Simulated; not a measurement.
Kick test of a cell of MgCd3S4

The structure comes from a generated guess, relaxed at this level; another structure or a mixture of phases may lie lower.

Method: DFT PBE, scalar-relativistic, plane waves, PAW. Settings: cutoff 420 eV, Γ-centred mesh 10×10×4 on the computed 8-atom cell, Gaussian smearing of 0.01 eV; no spin polarisation.

The cell below (8 atoms, space group P4/mmm (No. 123)) is relaxed within its symmetry.

```
Mg Cd S
1.0
     3.84419    0.00000    0.00000
     0.00000    3.84419    0.00000
     0.00000    0.00000   10.89387
Mg Cd S
1 3 4
Cartesian
  0.0000 0.0000 5.4469
  0.0000 0.0000 0.0000
  1.9221 1.9221 2.7521
  1.9221 1.9221 8.1418
  0.0000 0.0000 2.7908
  1.9221 1.9221 5.4469
  0.0000 0.0000 8.1031
  1.9221 1.9221 0.0000
```

For the test it was strained at random (σ = 1.5 % a component), the atoms were moved at random (σ = 0.10 Å), and all was relaxed again on a coarse 6×6×2 mesh (in the run’s order of axes) with 0.20 eV smearing, with no symmetry imposed.

Task: Does it come back?

Result: It returns, within 1 meV/atom of the unmoved cell on that mesh and with the same symmetry when read at 0.1 Å. So it is stable against the distortions that fit this cell and that this random move excites. Modes that don't fit the cell aren't tested. Another cell of MgCd3S4 relaxed alike, in P-43m, lies 112 meV/atom lower, so this cell isn't the stable form at this level.

Wall time of the runs with 8 atoms in the input, where recorded: PBE single point, 3.5 s; PBE cell relaxation (3 runs), 25 to 73 s each. They ran on one thread of AMD EPYC 9R45 (Zen 5). Launch command: `dft run input.yaml --threads 1 --pin off --max-ram 2560MiB --backend cpu --events-out ev --progress --plain --runs-dir out`. Each time covers all that its run computed. The hosts were shared, so the times are rough. The program was a development build.
